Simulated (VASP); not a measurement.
# NiHO2 (R-3m) in VASP: density of states with PBE

Aim: the density of states of NiHO2 with PBE.

Everything below comes from runs of VASP 6.6.1. Logs are shortened: lines on timing, memory, paths and dates and some standing lists are left out, and cuts for length are marked.

## Step 1: The crystal as given

It takes space group R-3m (No. 166, trigonal). The conventional cell has a = 2.886 Å, b = 2.886 Å, c = 13.506 Å, α = 90.00°, β = 90.00°, γ = 120.00°. Around Ni (site symmetry -3m) lie 6 O at 1.93 Å. Around O (site symmetry 3m) lie 1 H at 1.28 Å. Around H (site symmetry -3m) lie 2 O at 1.28 Å.

The cell was built by a generator and needn't be a form met in nature.

## Step 2: Density of states, PBE

POSCAR

```
NiHO2
1.0
    2.8863978600      0.0000000000      0.0000000000
   -1.4431989300      2.4996971000      0.0000000000
   -1.4431989300      0.8332323700      4.5018605500
Ni O H
1 2 1
Direct
    0.0000000000      0.0000000000      0.0000000000
    0.4051000000      0.5949000000      0.2153000000
    0.5949000000      0.4051000000      0.7847000000
    0.5000000000      0.5000000000      0.5000000000
```

INCAR.step1

```
ALGO = Normal
EDIFF = 1E-6
ENCUT = 520
GGA = PE
ISIF = 2
ISMEAR = -1
LASPH = T
LCHARG = T
LMAXMIX = 4
LREAL = F
LWAVE = F
NBANDS = 20
NELM = 100
PREC = Accurate
SIGMA = 0.1
```

KPOINTS.step1

```
k-points
0
Gamma
  10 10 10
```

INCAR.step2

```
ALGO = Normal
EDIFF = 1E-6
ENCUT = 520
GGA = PE
ICHARG = 11
ISIF = 2
ISMEAR = -5
LASPH = T
LCHARG = F
LMAXMIX = 4
LORBIT = 10
LREAL = F
LWAVE = F
NBANDS = 20
NEDOS = 2001
NELM = 100
PREC = Accurate
SIGMA = 0.1
```

KPOINTS.step2

```
k-points
0
Gamma
  15 15 15
```

Potentials or basis: VASP PAW PBE potentials, release 64 (Ni, O, H).

On the command line:

```console
> cat potpaw_PBE.64/Ni/POTCAR potpaw_PBE.64/O/POTCAR potpaw_PBE.64/H/POTCAR > POTCAR
> cp INCAR.step1 INCAR
> cp KPOINTS.step1 KPOINTS
> mpirun -np 1 vasp_std > vasp.out
> cp INCAR.step2 INCAR
> cp KPOINTS.step2 KPOINTS
> mpirun -np 1 vasp_std > vasp.out
```

OUTCAR:

```text
EDIFF = 1E-6
   ENCUT = 520
   GGA = PE
   ICHARG = 11
   ISIF = 2
   ISMEAR = -5
   LASPH = T
   LORBIT = 10
   LREAL = F
   NELM = 100
   PREC = Accurate

 ion  position               nearest neighbor table
   1  0.000  0.000  0.000-   2 1.93   3 1.93   3 1.93   2 1.93   3 1.93   2 1.93
   2  0.405  0.595  0.215-   4 1.28   1 1.93   1 1.93   1 1.93
   3  0.595  0.405  0.785-   4 1.28   1 1.93   1 1.93   1 1.93
   4  0.500  0.500  0.500-   2 1.28   3 1.28

  LATTYP: Found a trigonal (rhomboedric) cell.
 ALAT       =     4.8004013486
 COS(alpha) =     0.8192292393

  Lattice vectors:

 A1 = (   0.0000000000,  -1.6664647300,   4.5018605500)
 A2 = (   1.4431989300,   0.8332323700,   4.5018605500)
 A3 = (  -1.4431989300,   0.8332323700,   4.5018605500)

Analysis of symmetry for initial positions (statically):
=====================================================================
 Subroutine PRICEL returns:
 Original cell was already a primitive cell.

 Routine SETGRP: Setting up the symmetry group for a
 trigonal (rhombohedral) supercell.

 Subroutine GETGRP returns: Found 12 space group operations
 (whereof 12 operations were pure point group operations)
 out of a pool of 12 trial point group operations.

The static configuration has the point symmetry D_3d.

Analysis of symmetry for dynamics (positions and initial velocities):
=====================================================================
 Subroutine PRICEL returns:
 Original cell was already a primitive cell.

 Routine SETGRP: Setting up the symmetry group for a
 trigonal (rhombohedral) supercell.

 Subroutine GETGRP returns: Found 12 space group operations
 (whereof 12 operations were pure point group operations)
 out of a pool of 12 trial point group operations.

The dynamic configuration has the point symmetry D_3d.

 Subroutine INISYM returns: Found 12 space group operations
 (whereof 12 operations are pure point group operations),
 and found     1 'primitive' translations

----------------------------------------------------------------------------------------

                                     Primitive cell

  volume of cell :      32.4815

  direct lattice vectors                    reciprocal lattice vectors
     2.886397860  0.000000000  0.000000000     0.346452585  0.200024235  0.074043460
    -1.443198930  2.499697100  0.000000000     0.000000000  0.400048470 -0.074043461
    -1.443198930  0.833232370  4.501860550     0.000000000  0.000000000  0.222130381

  length of vectors
     2.886397860  2.886400655  4.800400790     0.406843363  0.406842982  0.222130381

  position of ions in fractional coordinates (direct lattice)
     0.000000000  0.000000000  0.000000000
     0.405100000  0.594900000  0.215300000
     0.594900000  0.405100000  0.784700000
     0.500000000  0.500000000  0.500000000

  ion indices of the primitive-cell ions
   primitive index   ion index
                 1           1
                 2           2
                 3           3
                 4           4

----------------------------------------------------------------------------------------

 KPOINTS: k-points

Automatic generation of k-mesh.
 Grid dimensions read from file:
 generate k-points for:   15   15   15

 Generating k-lattice:

  Cartesian coordinates                     Fractional coordinates (reciprocal lattice)
     0.023096839  0.013334949  0.004936231     0.066666667  0.000000000 -0.000000000
     0.000000000  0.026669898 -0.004936231     0.000000000  0.066666667  0.000000000
     0.000000000  0.000000000  0.014808692     0.000000000  0.000000000  0.066666667

  Length of vectors
     0.027122891  0.027122865  0.014808692

  Shift w.r.t. Gamma in fractional coordinates (k-lattice)
     0.000000000  0.000000000  0.000000000

 TETIRR: Found   1695 inequivalent tetrahedra from    20250

 Subroutine IBZKPT returns following result:
 ===========================================

 Found    344 irreducible k-points:

 Following reciprocal coordinates:
            Coordinates               Weight
  0.000000  0.000000  0.000000      1.000000
  0.066667 -0.000000 -0.000000      6.000000
  0.133333  0.000000 -0.000000      6.000000
  0.200000 -0.000000 -0.000000      6.000000
  0.266667  0.000000 -0.000000      6.000000
  0.333333 -0.000000  0.000000      6.000000
[... 16 lines left out ...]
  0.133333  0.133333  0.000000      6.000000
  0.200000  0.133333 -0.000000     12.000000
 [... further k-points ...]
   k-points           NKPTS =    344   k-points in BZ     NKDIM =    344   number of bands    NBANDS=     20
   number of dos      NEDOS =   2001   number of ions     NIONS =      4
   total plane-waves  NPLWV =  20736
   dimension x,y,z NGX =    24 NGY =   24 NGZ =   36
   dimension x,y,z NGXF=    48 NGYF=   48 NGZF=   72
   ions per type =               1   2   1
   NGX,Y,Z   is equivalent  to a cutoff of  13.82, 13.82, 12.47 a.u.
   NGXF,Y,Z  is equivalent  to a cutoff of  27.65, 27.65, 24.93 a.u.
 SYSTEM =  unknown system
   PREC   = accura    normal or accurate (medium, high low for compatibility)
   ISTART =      0    job   : 0-new  1-cont  2-samecut
   ICHARG =     11    charge: 1-file 2-atom 10-const
   ISPIN  =      1    spin polarized calculation?
   LNONCOLLINEAR =      F non collinear calculations
   LSORBIT =      F    spin-orbit coupling
   LASPH  =      T    aspherical Exc in radial PAW
   ENCUT  =  520.0 eV  38.22 Ry    6.18 a.u.   5.37  5.37  8.93*2*pi/ulx,y,z
   NELM   =    100;   NELMIN=  2; NELMDL=  0     # of ELM steps
   EDIFF  = 0.1E-05   stopping-criterion for ELM
   LREAL  =      F    real-space projection
   EDIFFG = 0.1E-04   stopping-criterion for IOM
   NSW    =      0    number of steps for IOM
   IBRION =     -1    ionic relax: 0-MD 1-quasi-New 2-CG
   NFREE  =      0    steps in history (QN), initial steepest desc. (CG)
   ISIF   =      2    stress and relaxation
   ISYM   =      2    0-nonsym 1-usesym 2-fastsym
   POTIM  = 0.5000    time-step for ionic-motion
   TEBEG  =    0.0;   TEEND  =   0.0 temperature during run
   PSTRESS=    0.0 pullay stress
   NELECT =      23.0000    total number of electrons
   NUPDOWN=      -1.0000    fix difference up-down
   EMIN   =  10.00;   EMAX   =-10.00  energy-range for DOS
   EFERMI =   0.00;   METHOD = LEGACY
   ISMEAR =    -5;   SIGMA  =   0.10  broadening in eV -4-tet -1-fermi 0-gaus
   EFERMI_NEDOS =   21; number of points for ismear=-14 and -15
   IALGO  =     38    algorithm
   IMIX   =      4    mixing-type and parameters
     AMIX     =   0.40;   BMIX     =  1.00
     AMIX_MAG =   1.60;   BMIX_MAG =  1.00
  volume/ion in A,a.u.               =       8.12        54.80
  Fermi-wavevector in a.u.,A,eV,Ry     =   1.459169  2.757429 28.969170  2.129174
  Thomas-Fermi vector in A             =   2.575768
   LORBIT       =     10    0 simple, 1 ext, 2 COOP (PROOUT), +10 PAW based schemes
   GGA     = PE    functional components
   LHFCALC =     F    Hartree Fock is set to
   AEXX    =    0.0000 exact exchange contribution
   IVDW    =     0    specifies the selected vdW correction
   LEPSILON=     F    determine dielectric tensor
   LRPA    =     F    only Hartree local field effects (RPA)
 non-spin polarized calculation
 Fermi weights with tetrahedron method with Bloechl corrections
  energy-cutoff  :      520.00
  volume of cell :       32.48
 maximum number of plane-waves:       896
 NGX is ok and might be reduce to    24

 number of electron      22.9999994 magnetization

 Free energy of the ion-electron system (eV)
  ---------------------------------------------------
  ext. energy  EPLUGINS =         0.00000000
  ---------------------------------------------------
  free energy    TOTEN  =       -21.90716201 eV

  energy without entropy =      -21.90716201  energy(sigma->0) =      -21.90716201

 E-fermi :   4.9417     XC(G=0): -11.1121

 val. band max:        4.9461183878   @ k =   0.2000   0.4667   0.2000
 cond. band min:       4.9388331637   @ k =   0.0667   0.3333   0.1333
 fundamental gap:     -0.0072852242
 Fermi energy:         4.9417408877

 k-point     1 :       0.0000    0.0000    0.0000
  band No.  band energies     occupation
      1     -16.0940      2.00000
      2     -13.7045      2.00000
      3      -4.7158      2.00000
      4      -0.9670      2.00000
      5      -0.9670      2.00000
      6       2.1712      2.00000
[... 12 lines left out ...]
     19      22.5986      0.00000
     20      25.2756      0.00000

 k-point     2 :       0.0667   -0.0000   -0.0000
  band No.  band energies     occupation
      1     -16.0466      2.00000
      2     -13.7053      2.00000
      3      -4.6565      2.00000
      4      -1.0147      2.00000
      5      -0.9395      2.00000
      6       1.7310      2.00000
[... 12 lines left out ...]
     19      22.6882      0.00000
     20      23.6725      0.00000

 k-point     3 :       0.1333    0.0000   -0.0000
  band No.  band energies     occupation
      1     -15.9093      2.00000
      2     -13.7095      2.00000
      3      -4.4853      2.00000
      4      -1.1328      2.00000
      5      -0.8627      2.00000
      6       0.9909      2.00000
[... 12 lines left out ...]
     19      22.1295      0.00000
     20      22.9214      0.00000

 k-point     4 :       0.2000   -0.0000   -0.0000
  band No.  band energies     occupation
      1     -15.6962      2.00000
      2     -13.7197      2.00000
      3      -4.2235      2.00000
      4      -1.2793      2.00000
      5      -0.7542      2.00000
      6       0.1855      2.00000
[... 12 lines left out ...]
     19      21.0630      0.00000
     20      23.2034      0.00000

 k-point     5 :       0.2667    0.0000   -0.0000
  band No.  band energies     occupation
      1     -15.4321      2.00000
      2     -13.7403      2.00000
      3      -3.9077      2.00000
      4      -1.4862      2.00000
      5      -0.6453      2.00000
      6      -0.4684      2.00000
[... 12 lines left out ...]
     19      20.3807      0.00000
     20      23.4300      0.00000

 k-point     6 :       0.3333   -0.0000    0.0000
  band No.  band energies     occupation
      1     -15.1523      2.00000
      2     -13.7748      2.00000
      3      -3.5884      2.00000
      4      -1.8957      2.00000
      5      -0.6855      2.00000
      6      -0.5728      2.00000
[... 12 lines left out ...]
     19      20.0190      0.00000
     20      23.5668      0.00000

 k-point     7 :       0.4000    0.0000   -0.0000
  band No.  band energies     occupation
      1     -14.9043      2.00000
      2     -13.8218      2.00000
      3      -3.3187      2.00000
      4      -2.3596      2.00000
      5      -0.5494      2.00000
      6      -0.5181      2.00000
[... 12 lines left out ...]
     19      19.9508      0.00000
     20      23.4861      0.00000
[... 277 lines left out ...]
 k-point    20 :      -0.2000    0.0667    0.0000
  band No.  band energies     occupation
      1     -15.7626      2.00000
      2     -13.7444      2.00000
      3      -4.2706      2.00000
      4      -1.2254      2.00000
      5      -0.8108      2.00000
      6       0.5541      2.00000
[... 12 lines left out ...]
     19      21.3255      0.00000
     20      22.9753      0.00000

 k-point    21 :      -0.1333    0.0667    0.0000
  band No.  band energies     occupation
      1     -15.9430      2.00000
      2     -13.7292      2.00000
      3      -4.5009      2.00000
      4      -1.1004      2.00000
      5      -0.8908      2.00000
      6       1.2600      2.00000
[... 12 lines left out ...]
     19      22.4063      0.00000
     20      22.8452      0.00000

 k-point    22 :      -0.0667    0.0667    0.0000
  band No.  band energies     occupation
      1     -16.0409      2.00000
      2     -13.7166      2.00000
      3      -4.6349      2.00000
      4      -1.0181      2.00000
      5      -0.9389      2.00000
      6       1.7365      2.00000
[... 12 lines left out ...]
     19      22.6730      0.00000
     20      23.6415      0.00000

 k-point    23 :       0.1333    0.1333    0.0000
  band No.  band energies     occupation
      1     -15.6015      2.00000
      2     -13.6860      2.00000
      3      -4.1573      2.00000
      4      -1.2882      2.00000
      5      -0.7627      2.00000
      6       0.0290      2.00000
[... 12 lines left out ...]
     19      19.9474      0.00000
     20      22.7754      0.00000

 k-point    24 :       0.2000    0.1333   -0.0000
  band No.  band energies     occupation
      1     -15.3647      2.00000
      2     -13.6918      2.00000
      3      -3.8904      2.00000
      4      -1.3678      2.00000
      5      -0.8976      2.00000
      6      -0.3366      2.00000
[... 12 lines left out ...]
     19      19.4487      0.00000
     20      22.3494      0.00000

 [... further k-points ...]
[... 5 lines left out ...]
  --------------------------------------------------------------------------------------
  -------------------------------------------------------------------------------------
  Total        2.6832959      2.6833028     -2.0416716      0.0000000     -0.0000000      0.0000000
  in kB      132.3559686    132.3563104   -100.7072769      0.0000000     -0.0000001      0.0000000
  external PRESSURE =      54.6683340 kB  Pullay stress =       0.0000000 kB

 VOLUME and BASIS-vectors are now :
 -----------------------------------------------------------------------------
  energy-cutoff  :      520.00
  volume of cell :       32.48
      direct lattice vectors                 reciprocal lattice vectors
     2.886397860  0.000000000  0.000000000     0.346452585  0.200024235  0.074043460
    -1.443198930  2.499697100  0.000000000     0.000000000  0.400048470 -0.074043461
    -1.443198930  0.833232370  4.501860550     0.000000000  0.000000000  0.222130381

 POSITION                                       TOTAL-FORCE (eV/Angst)
 -----------------------------------------------------------------------------------
      0.00000      0.00000      0.00000         0.000000      0.000000      0.000000
     -0.00000      1.66646      0.96925         0.000000      0.000000      1.503240
      0.00000      1.66646      3.53261        -0.000000     -0.000000     -1.503240
      0.00000      1.66646      2.25093         0.000000     -0.000000      0.000000
 -----------------------------------------------------------------------------------
    total drift:                                0.000000      0.000000      0.000000

  FREE ENERGIE OF THE ION-ELECTRON SYSTEM (eV)
  ---------------------------------------------------
  free  energy   TOTEN  =       -21.9071620080 eV

  energy  without entropy=      -21.9071620080  energy(sigma->0) =      -21.90716201

 total charge

# of ion       s       p       d       tot
------------------------------------------
    1        0.440   0.653   8.255   9.348
    2        1.575   3.418   0.000   4.994
    3        1.575   3.418   0.000   4.994
    4        0.425   0.069   0.000   0.494
--------------------------------------------------
tot          4.015   7.559   8.255  19.829
```

Wall time 2.4 min (1 thread of Intel Xeon Platinum 8488C (Sapphire Rapids), shared host); peak memory 0.31 GiB.

Results:

```yaml
Valence_electrons_inside_the_program's_atomic_spheres: Ni 9.35; O 4.99; H 0.49
```

Levels at points of the mesh, in eV from the Fermi level:
| k point | band 9 | band 10 | band 11 | band 12 | band 13 | band 14 |
| --- | --- | --- | --- | --- | --- | --- |
| (0.00, 0.00, 0.00) | -2.51 | -2.51 | -2.08 | 0.95 | 0.95 | 4.18 |

States per cell in windows of 1 eV (zero at the Fermi level; states under -8 eV left out):
```csv
from (eV),total,Ni1_d,O2_p,O3_p,Ni1_p,Ni1_s,H4_s
-8.0,0.48,0.06,0.11,0.11,0.01,0.03,0.03
-7.0,2.26,0.47,0.52,0.52,0.08,0.12,0.02
-6.0,3.08,0.99,0.71,0.71,0.09,0.06,0.02
-5.0,2.73,0.54,0.74,0.74,0.15,0.03,0.02
-4.0,1.50,0.32,0.42,0.42,0.06,0.00,0.01
-3.0,2.81,2.27,0.16,0.16,0.02,0.02,0.01
-2.0,3.41,2.66,0.26,0.26,0.05,0.02,0.01
-1.0,0.99,0.68,0.09,0.09,0.01,0.00,0.01
0.0,3.03,1.76,0.49,0.49,0.01,0.00,0.00
1.0,0.00,0.00,0.00,0.00,0.00,0.00,0.00
2.0,0.00,0.00,0.00,0.00,0.00,0.00,0.00
3.0,0.00,0.00,0.00,0.00,0.00,0.00,0.00
4.0,0.04,0.00,0.00,0.00,0.00,0.01,0.00
5.0,0.14,0.00,0.01,0.01,0.00,0.01,0.01
6.0,0.32,0.00,0.03,0.03,0.01,0.02,0.02
7.0,0.73,0.01,0.08,0.08,0.04,0.02,0.05
```

Caveat: an odd number of electrons without spin polarisation forces a metal; a magnetic or distorted state may lie lower; the run has no spin polarisation; semilocal functionals often make such compounds metallic where correlation or magnetic order opens a gap, which also shifts bond lengths; tetrahedron occupations give inexact forces and stress in metals.
